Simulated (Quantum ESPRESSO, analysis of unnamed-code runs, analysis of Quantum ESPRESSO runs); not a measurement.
# Charge-transition level of Mn on a Ga site in GaAs (PBE) (Quantum ESPRESSO), part 3 of 4

Subject: Mn on a Ga site in GaAs. Wanted: its charge-transition level, in one set-up (PBE, GBRV 1.5 PBE, 32-site cell, PBE lattice, k: the single point 1/4 1/4 1/4 then 2x2x2 shifted, no spin, dielectric constants 10.9 and 12.9 (handbook)). The model is a cell of 32 host atoms with 1 Ga taken out and 1 Mn put in. The level is the Fermi energy at which two charge states have equal formation energy, after a correction for the images of the charge.

Quantum ESPRESSO 7.5; PBE, GBRV 1.5 PBE, 32-site cell, PBE lattice, k: the single point 1/4 1/4 1/4 then 2x2x2 shifted, no spin, dielectric constants 10.9 and 12.9 (handbook).

So far: The starting structure; Relaxation, charge 0; Single point, charge 0.

### 4. Relaxation, charge −1

Level of this step: Quantum ESPRESSO plane-wave DFT, PBE, GBRV 1.5 PBE potentials; relaxation of all atoms of a defect supercell (Quantum ESPRESSO).

File pw.in:

```
&CONTROL
  calculation = 'relax'
  prefix = 'pwscf'
  outdir = './tmp'
  pseudo_dir = './pseudo'
  tprnfor = .true.
  disk_io = 'low'
  nstep = 70
  forc_conv_thr = 0.00078
  etot_conv_thr = 0.0001
/
&SYSTEM
  ibrav = 0
  nat = 32
  ntyp = 3
  ecutwfc = 45
  ecutrho = 360
  nbnd = 197
  occupations = 'smearing'
  smearing = 'fd'
  degauss = 0.00073499
  tot_charge = -1
  nosym = .true.
/
&ELECTRONS
  conv_thr = 3d-08
  electron_maxstep = 100
  mixing_beta = 0.3
/
&IONS
  ion_dynamics = 'bfgs'
/
ATOMIC_SPECIES
Ga    69.7230 ga_pbe_v1.4.uspp.F.UPF
Mn    54.9380 mn_pbe_v1.5.uspp.F.UPF
As    74.9216 as_pbe_v1.uspp.F.UPF
CELL_PARAMETERS angstrom
  -5.7368700154    5.7368700154   -5.7368700154
   5.7368700154    5.7368700154    5.7368700154
   5.7368700154   -5.7368700154   -5.7368700154
ATOMIC_POSITIONS crystal
Ga    -0.0042791112   -0.0054090869   -0.0013291303
Ga    -0.0011109854    0.2536788724    0.7479302501
Ga    -0.0001510216    0.4948597019    0.4966540610
[... 2 atom lines left out ...]
Ga     0.2542678415    0.2537088290    0.4993464032
Mn     0.2513988225    0.5048745407    0.2491720503
Ga     0.2537172828    0.7477412209    0.0015053328
[... 2 atom lines left out ...]
Ga     0.4964875236    0.4990838711    0.0025818688
Ga     0.4947560782    0.7462474578    0.7494201920
[... 1 atom line left out ...]
Ga     0.7484224126    0.2451119614   -0.0051089159
[... 1 atom line left out ...]
Ga     0.7511157755    0.7503701384    0.5054409078
[... 2 atom lines left out ...]
As    -0.0056723564    0.4950981624    0.2461977220
[... 2 atom lines left out ...]
As     0.2533018734    0.2496091294    0.2471826845
As     0.2558075625    0.5027501231    0.0045300951
[... 4 atom lines left out ...]
As     0.4977319642    0.7517425132    0.5036374259
[... 3 atom lines left out ...]
As     0.7474544436    0.7439164615    0.2477782067
K_POINTS crystal
1
0.25 0.25 0.25 1.0
```

Started as:

```
$ OMP_NUM_THREADS=1 mpirun -n 4 pw.x -in pw.in > pw.out
```

Log:

```text
[banner, memory and clock lines left out]
          URL

     one sub-group per band group will be used

     bravais-lattice index     =            0
     lattice parameter (alat)  =      18.7774  a.u.
     unit-cell volume          =    5096.6126 (a.u.)^3
     number of atoms/cell      =           32
     number of atomic types    =            3
     number of electrons       =       381.00
     number of Kohn-Sham states=          197
     kinetic-energy cutoff     =      45.0000  Ry
     charge density cutoff     =     360.0000  Ry
     scf convergence threshold =      3.0E-08
     mixing beta               =       0.3000
     number of iterations used =            8  plain     mixing
     energy convergence thresh.=      1.0E-04
     force convergence thresh. =      7.8E-04
     Exchange-correlation= SLA  PW   PBE  PBE
                           (   1   4   3   4   0   0   0)
     nstep                     =           70

     celldm(1)=  18.777359  celldm(2)=   0.000000  celldm(3)=   0.000000
     celldm(4)=   0.000000  celldm(5)=   0.000000  celldm(6)=   0.000000

     crystal axes: (cart. coord. in units of alat)
               a(1) = (  -0.577350   0.577350  -0.577350 )
               a(2) = (   0.577350   0.577350   0.577350 )
               a(3) = (   0.577350  -0.577350  -0.577350 )

     reciprocal axes: (cart. coord. in units 2 pi/alat)
               b(1) = (  0.000000  0.866025 -0.866025 )
               b(2) = (  0.866025  0.866025 -0.000000 )
               b(3) = (  0.866025  0.000000 -0.866025 )

     PseudoPot. # 1 for Ga read from file:
     ga_pbe_v1.4.uspp.F.UPF
     Pseudo is Ultrasoft + core correction, Zval = 19.0
     Generated by new atomic code, or converted to UPF format
     Using radial grid of  871 points,  6 beta functions with:
                l(1) =   0
                l(2) =   0
                l(3) =   1
                l(4) =   1
                l(5) =   2
                l(6) =   2
     Q(r) pseudized with  8 coefficients,  rinner =    1.250   1.250   1.250
                                                       1.250   1.250

     PseudoPot. # 2 for Mn read from file:
     mn_pbe_v1.5.uspp.F.UPF
     Pseudo is Ultrasoft + core correction, Zval = 15.0
     Generated by new atomic code, or converted to UPF format
     Using radial grid of  859 points,  6 beta functions with:
                l(1) =   0
                l(2) =   0
                l(3) =   1
                l(4) =   1
                l(5) =   2
                l(6) =   2
     Q(r) pseudized with  8 coefficients,  rinner =    0.950   0.950   0.950
                                                       0.950   0.950

     PseudoPot. # 3 for As read from file:
     as_pbe_v1.uspp.F.UPF
     Pseudo is Ultrasoft + core correction, Zval =  5.0
     Generated by new atomic code, or converted to UPF format
     Using radial grid of  875 points,  6 beta functions with:
                l(1) =   0
                l(2) =   0
                l(3) =   1
                l(4) =   1
                l(5) =   2
                l(6) =   2
     Q(r) pseudized with  8 coefficients,  rinner =    1.300   1.300   1.300
                                                       1.300   1.300

     atomic species   valence    mass     pseudopotential
     Ga               19.00    69.72300     Ga( 1.00)
     Mn               15.00    54.93800     Mn( 1.00)
     As                5.00    74.92160     As( 1.00)

     No symmetry found

   Cartesian axes

     site n.     atom                  positions (alat units)
         1        Ga     tau(   1) = (  -0.0014198  -0.0048261   0.0001150  )
         2        Ga     tau(   2) = (   0.5789207  -0.2859976  -0.2847147  )
         3        Ga     tau(   3) = (   0.5725379  -0.0011232  -0.0009488  )
         4        Ga     tau(   4) = (   0.5781872   0.2897971   0.2935085  )
         5        Ga     tau(   5) = (   0.2903021  -0.2933870  -0.5766633  )
         6        Ga     tau(   6) = (   0.2879750   0.0049827  -0.2886205  )
         7        Mn     tau(   7) = (   0.2902038   0.2927751   0.0024847  )
         8        Ga     tau(   8) = (   0.2860940   0.5773232   0.2843557  )
         9        Ga     tau(   9) = (   0.0006454   0.0014389  -0.5725719  )
        10        Ga     tau(  10) = (  -0.0025343   0.2844738  -0.2897916  )
        11        Ga     tau(  11) = (   0.0029896   0.5733028   0.0000084  )
        12        Ga     tau(  12) = (   0.5778766   0.2838158  -0.2874793  )
        13        Ga     tau(  13) = (  -0.2836803   0.2892702  -0.5772173  )
        14        Ga     tau(  14) = (  -0.2935361   0.5765670  -0.2876368  )
        15        Ga     tau(  15) = (   0.2886949   0.2845745  -0.5802665  )
        16        Ga     tau(  16) = (   0.2913860   0.5750669  -0.2922469  )
        17        As     tau(  17) = (   0.4327607  -0.4283782  -0.4310689  )
        18        As     tau(  18) = (   0.4295683  -0.1461723  -0.1411611  )
        19        As     tau(  19) = (   0.4312623   0.1404278   0.1469777  )
        20        As     tau(  20) = (   0.4328821   0.4283788   0.4310556  )
        21        As     tau(  21) = (   0.1477051  -0.1475251  -0.4310583  )
        22        As     tau(  22) = (   0.1405790   0.1476448  -0.1448430  )
        23        As     tau(  23) = (   0.1451878   0.4353380   0.1399569  )
        24        As     tau(  24) = (   0.7191282   0.1412780  -0.1474047  )
        25        As     tau(  25) = (  -0.1491374   0.1429614  -0.4323897  )
        26        As     tau(  26) = (  -0.1430188   0.4376748  -0.1429787  )
        27        As     tau(  27) = (   0.4299846   0.1452878  -0.4369176  )
        28        As     tau(  28) = (   0.4374283   0.4306092  -0.1441221  )
        29        As     tau(  29) = (  -0.4372918   0.4346848  -0.4309600  )
        30        As     tau(  30) = (   0.1478154   0.1475154  -0.7234559  )
        31        As     tau(  31) = (   0.1463323   0.4283963  -0.4331849  )
        32        As     tau(  32) = (   0.1410122   0.7179886  -0.1450975  )

     number of k points=     1  Fermi-Dirac smearing, width (Ry)=  0.0007
                       cart. coord. in units 2pi/alat
        k(    1) = (   0.4330127   0.4330127  -0.4330127), wk =   2.0000000

     Dense  grid:   588361 G-vectors     FFT dimensions: ( 120, 120, 120)

     Smooth grid:   207819 G-vectors     FFT dimensions: (  81,  81,  81)

     Initial potential from superposition of free atoms

     starting charge     364.4960, renormalised to     381.0000
     Starting wfcs are  257 randomized atomic wfcs

     Self-consistent Calculation

[...]
atom    8 type  1   force =     0.00046924   -0.00007864   -0.00025274
     atom    9 type  1   force =     0.00028784    0.00032496    0.00037842
     atom   10 type  1   force =    -0.00019039    0.00051843   -0.00008784
     atom   11 type  1   force =    -0.00047215    0.00001007   -0.00053651
     atom   12 type  1   force =     0.00040820   -0.00024144    0.00012680
     atom   13 type  1   force =    -0.00022101   -0.00030936   -0.00016658
     atom   14 type  1   force =    -0.00029825   -0.00036510    0.00017879
     atom   15 type  1   force =     0.00026553    0.00018860    0.00002485
     atom   16 type  1   force =    -0.00005008    0.00010763   -0.00001406
[...]
Total force =     0.002707     Total SCF correction =     0.000082
     Energy error            =      2.8E-05 Ry
     Gradient error          =      9.7E-04 Ry/Bohr

     number of scf cycles    =  25
     number of bfgs steps    =  24

     energy             old  =   -7085.6760380338 Ry
     energy             new  =   -7085.6760662474 Ry

     CASE: energy            _new < energy            _old

     new trust radius        =       0.0021991934 bohr
     new conv_thr            =       0.0000000003 Ry

ATOMIC_POSITIONS (crystal)
Ga               0.0003492568       -0.0026087839       -0.0008468837
Ga               0.0018651433        0.2506403417        0.7509008717
Ga               0.0004236873        0.5002606166        0.4959406829
Ga              -0.0002184524        0.7451946006        0.2504112190
Ga               0.2487976519       -0.0012393474        0.7491705197
Ga               0.2480788501        0.2507907767        0.4918136879
Mn               0.2564232437        0.5021096004        0.2551572955
Ga               0.2483067829        0.7407480370        0.0014550748
Ga               0.5005260170        0.0014470276        0.5025705668
Ga               0.4943236790        0.2475087277        0.2472003306
Ga               0.4938696785        0.4972931773       -0.0013473966
Ga               0.4997974376        0.7514767356        0.7498204180
Ga               0.7491445930       -0.0006668878        0.2491670039
Ga               0.7588469426        0.2570595985        0.0073503555
Ga               0.7490578510        0.4986155840        0.7494079780
Ga               0.7407421737        0.7468970517        0.4969231689
[...]
NEW-OLD atomic charge density approx. for the potential

     Self-consistent Calculation

     iteration #  1     ecut=    45.00 Ry     beta= 0.30
     Davidson diagonalization with overlap
     ethr =  1.00E-06,  avg # of iterations =  4.0

     Threshold (ethr) on eigenvalues was too large:
     Diagonalizing with lowered threshold

     Davidson diagonalization with overlap
     ethr =  6.05E-10,  avg # of iterations = 10.0

     total energy              =   -7085.67607499 Ry
     estimated scf accuracy    <       0.00000320 Ry

     iteration #  2     ecut=    45.00 Ry     beta= 0.30
     Davidson diagonalization with overlap
     ethr =  8.41E-10,  avg # of iterations =  5.0

     total energy              =   -7085.67607501 Ry
     estimated scf accuracy    <       0.00000335 Ry

     iteration #  3     ecut=    45.00 Ry     beta= 0.30
     Davidson diagonalization with overlap
     ethr =  8.41E-10,  avg # of iterations =  7.0

     total energy              =   -7085.67607492 Ry
     estimated scf accuracy    <       0.00001675 Ry

     iteration #  4     ecut=    45.00 Ry     beta= 0.30
     Davidson diagonalization with overlap
     ethr =  8.41E-10,  avg # of iterations =  7.0

     total energy              =   -7085.67607562 Ry
     estimated scf accuracy    <       0.00000017 Ry

     iteration #  5     ecut=    45.00 Ry     beta= 0.30
     Davidson diagonalization with overlap
     ethr =  4.54E-11,  avg # of iterations =  4.0

     total energy              =   -7085.67607563 Ry
     estimated scf accuracy    <       0.00000005 Ry

     iteration #  6     ecut=    45.00 Ry     beta= 0.30
     Davidson diagonalization with overlap
     ethr =  1.33E-11,  avg # of iterations =  4.0

     total energy              =   -7085.67607564 Ry
     estimated scf accuracy    <          8.9E-09 Ry

     iteration #  7     ecut=    45.00 Ry     beta= 0.30
     Davidson diagonalization with overlap
     ethr =  2.32E-12,  avg # of iterations =  5.0

     total energy              =   -7085.67607564 Ry
     estimated scf accuracy    <          1.9E-09 Ry

     iteration #  8     ecut=    45.00 Ry     beta= 0.30
     Davidson diagonalization with overlap
     ethr =  4.91E-13,  avg # of iterations =  5.0

     total energy              =   -7085.67607564 Ry
     estimated scf accuracy    <          5.7E-10 Ry

     iteration #  9     ecut=    45.00 Ry     beta= 0.30
     Davidson diagonalization with overlap
     ethr =  1.49E-13,  avg # of iterations =  5.0

     End of self-consistent calculation

          k = 0.4330 0.4330-0.4330 ( 25972 PWs)   bands (ev):

[...]
-3.7824  -3.7773  -3.7691  -3.7670  -3.7577  -3.7554  -3.7541  -3.7500
    -3.7058  -3.6963  -3.6936  -3.5992   0.5816   0.5862   0.6003   0.6441
     0.6478   0.6535   0.6601   0.6660   0.6730   0.6875   0.6896   1.7658
     2.6278   2.6298   2.6508   3.3188   3.5329   3.5529   3.6290   3.6293
     3.6423   3.7226   3.7346   3.7378   3.8140   3.8297   3.8305   4.0960
     4.7552   4.7678   4.7719   4.7882   4.7953   4.8081   4.8103   4.8426
     4.8584   4.8958   4.9037   4.9109   5.6417   5.6498   5.6895   6.0005
     6.0012   6.1258   6.1282   6.1307   6.9261   6.9962   7.7051   7.7925
     7.7995   8.1383   8.1518   8.1645   8.3159

     the Fermi energy is     7.7051 ev

!    total energy              =   -7085.67607564 Ry
     estimated scf accuracy    <          2.3E-10 Ry
     smearing contrib. (-TS)   =      -0.00102241 Ry
     internal energy E=F+TS    =   -7085.67505323 Ry

     The total energy is F=E-TS. E is the sum of the following terms:
     one-electron contribution =   -6339.72879906 Ry
     hartree contribution      =    3288.88592108 Ry
     xc contribution           =   -1260.38235180 Ry
     ewald contribution        =   -2774.44982344 Ry

     convergence has been achieved in   9 iterations

     Forces acting on atoms (cartesian axes, Ry/au):

[...]
atom   25 type  3   force =     0.00005356    0.00007931   -0.00009026
     atom   26 type  3   force =     0.00000536    0.00026959   -0.00011438
     atom   27 type  3   force =    -0.00032083    0.00017849    0.00003706
     atom   28 type  3   force =    -0.00038245    0.00032285   -0.00003770
     atom   29 type  3   force =    -0.00021897   -0.00011348   -0.00041087
     atom   30 type  3   force =    -0.00009793    0.00026417   -0.00003837
     atom   31 type  3   force =    -0.00002479    0.00007413    0.00070453
     atom   32 type  3   force =    -0.00022952   -0.00025129   -0.00022818

     Total force =     0.002151     Total SCF correction =     0.000089
     Energy error            =      9.4E-06 Ry
     Gradient error          =      7.0E-04 Ry/Bohr

     bfgs converged in  26 scf cycles and  25 bfgs steps
     (criteria: energy <  1.0E-04 Ry, force <  7.8E-04 Ry/Bohr)

     End of BFGS Geometry Optimization

     Final energy             =   -7085.6760756386 Ry

     File ./tmp/pwscf.bfgs deleted, as requested
Begin final coordinates

ATOMIC_POSITIONS (crystal)
[...]
As               0.4976749970       -0.0021485587        0.2494777252
As               0.5013669168        0.2491356350       -0.0006129626
As               0.4977323362        0.4992272637        0.7486164161
As               0.4822517769        0.7407657577        0.4892493208
As               0.7513291411        0.0012638243        0.0001169768
As               0.7521078643        0.2506319907        0.7525047100
As               0.7479292672        0.4980543541        0.4976934899
As               0.7476271517        0.7474899283        0.2483679509
End final coordinates
```

Hardware: 4 MPI ranks of Arm Neoverse V2, shared host.

The run converged, but on settings that a careful run would not use, so its numbers are not the defect's.

(Part 3 of 4 ends here.)

[Logs are printed without paths, hosts, clocks, repeated set-up lines and the standing remarks that a program may print on its own settings, such as how far it seeks lower states.]

[Hosts, paths, dates, database ids (printed as entryN), source tags and the programs' standing remarks are cut or masked in the printed files.]

[For some hosts the program warned that the k-mesh of the response run may be too coarse for force constants and the static dielectric constant; such warnings are not shown here.]
